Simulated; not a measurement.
Level of theory: DFT PBE, scalar-relativistic, plane waves, PAW. Settings: cutoff 420 eV, Γ-centred meshes spaced at most about 0.3 Å⁻¹, and about 0.25 Å⁻¹ or finer for metals (2π included), Gaussian smearing. No spin polarisation in the final relaxations.

These are static total energies at zero pressure.

Two forms of Al2SiO were relaxed alike.

A. Space group P6/mmm (No. 191), hexagonal, a = 4.802 Å, c = 3.365 Å. Al is surrounded by 3 Al at 2.77 Å, 3 Si at 2.77 Å, 6 O at 3.24 Å and 2 Al at 3.36 Å; Si is surrounded by 2 O at 1.68 Å and 6 Al at 2.77 Å; O is surrounded by 2 Si at 1.68 Å and 12 Al at 3.24 Å.

B. Space group P4/mmm (No. 123), tetragonal, a = 4.341 Å, c = 2.774 Å. Around Al lie 4 O at 2.58 Å, 4 Si at 2.58 Å, 2 Al at 2.77 Å and 4 Al at 3.07 Å; Si is surrounded by 8 Al at 2.58 Å, 2 Si at 2.77 Å and 4 O at 3.07 Å; around O lie 8 Al at 2.58 Å, 2 O at 2.77 Å and 4 Si at 3.07 Å.

Question: Which would you expect to be lower, and how large is the difference?

Answer: A is lower, by 68 meV/atom. A has space group P6/mmm (No. 191), 16.8 Å³/atom and no gap on its mesh; B has space group P4/mmm (No. 123), 13.1 Å³/atom and no gap. Counting Al or Si atoms around O (for each partner element, those within 1.25 times its shortest distance or 1.15 times the sum of covalent radii, where it is the nearest in units of that sum or under 1.3; the shortest distance is added where it is long for a bond), A has O 2 and B has O 8 from 2.6 Å. The lower one is the more open, so pressure narrows the difference. Both come from invented guesses. A third cell relaxed alike, in P-4m2, lies 0.51 eV/atom below the lower of the two.

Cells relaxed within their symmetry can be saddle points.

Timing: 3 of the runs behind this (PBE cell relaxation; inputs of 4 atoms) took 16 s to 1.9 min of wall time each, on one thread of Intel Xeon 6975P-C (Granite Rapids). Launch command: `dft run input.yaml --threads 1 --pin off --max-ram 2560MiB --backend cpu --events-out ev --progress --plain --runs-dir out`. The hosts were shared, so the times are rough. The program was a development build.
